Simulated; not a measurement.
An input (plane waves, PAW) for LaSi₂ in the ThSi2-type structure that has something wrong with it:

```yaml
crystal:
  lattice:
    - [-2.1656487444, 2.1656487444, 6.9553352675]
    - [2.1656487444, -2.1656487444, 6.9553352675]
    - [2.1656487444, 2.1656487444, -6.9553352675]
  atoms:
    - { symbol: La, position: [0.0, 0.0, 0.0] }
    - { symbol: La, position: [0.75, 0.25, 0.5] }
    - { symbol: Si, position: [0.4151460367, 0.4151460367, 0.0] }
    - { symbol: Si, position: [0.1651460367, 0.6651460367, 0.5] }
    - { symbol: Si, position: [0.3348539633, 0.8348539633, 0.5] }
    - { symbol: Si, position: [0.5848539633, 0.5848539633, 0.0] }
basis:
  ecutwfc: 420
  ecutrho_ratio: 4
kpoints:
  mp_grid: { grid: [10, 10, 10] }
hamiltonian:
  xc: pbe
scf:
  occupations: { method: gaussian, width: 0.05 }
  max_iter: 75
output:
  forces: true
  STRESS: true
```

Launched as:
```sh
dft run input.yaml --threads 4 --pin off --max-ram 8192MiB --backend cpu --events-out ev --progress --plain --runs-dir out
```

What is wrong with it?

A misspelt key. Against the sound input: output.stress: "stress" → "STRESS" (the cap on iterations is only a precaution).

What the program printed:

```
Error: YAML parse error: error: line 25 column 3: unknown field `STRESS`, expected one of write_density, write_potential, write_potential_components, volumetric_format, write_bands, fatbands, populations, hubbard, elf, band_densities, bader, dos, optics, efg, charged_corrections, wannier, polarization, topological_invariants, transmission, current_voltage, crpa, pair_interaction, rpa_energy, embedding, core_levels, xc_energy_on_converged_density, boltztrap, local_orbitals, orbitals, eigenstates, states_by_energy, atomic_orbital_hamiltonian, active_space, given_orbital_levels, support_matrices, forces, stress, cutoff_correction, eigenvalues, band_residual_tolerance, publish_guard_bands
  --> <input>:25:3
   |
```

The input was refused before any iteration. It ran for 0.03 s on 4 threads of Intel(R) Xeon(R) Platinum 8488C (Sapphire Rapids), on a shared host, peak memory 0.029 GiB. The run before the change (PBE, 420 eV, 10×10×10 mesh) gave:

```tsv
run	P (GPa)	gap on the mesh (eV)	cell moment (μB)	largest force component (eV/Å)
sound	0.0	metal	–	0.000
```

The compound is reported in the structure type of the start.
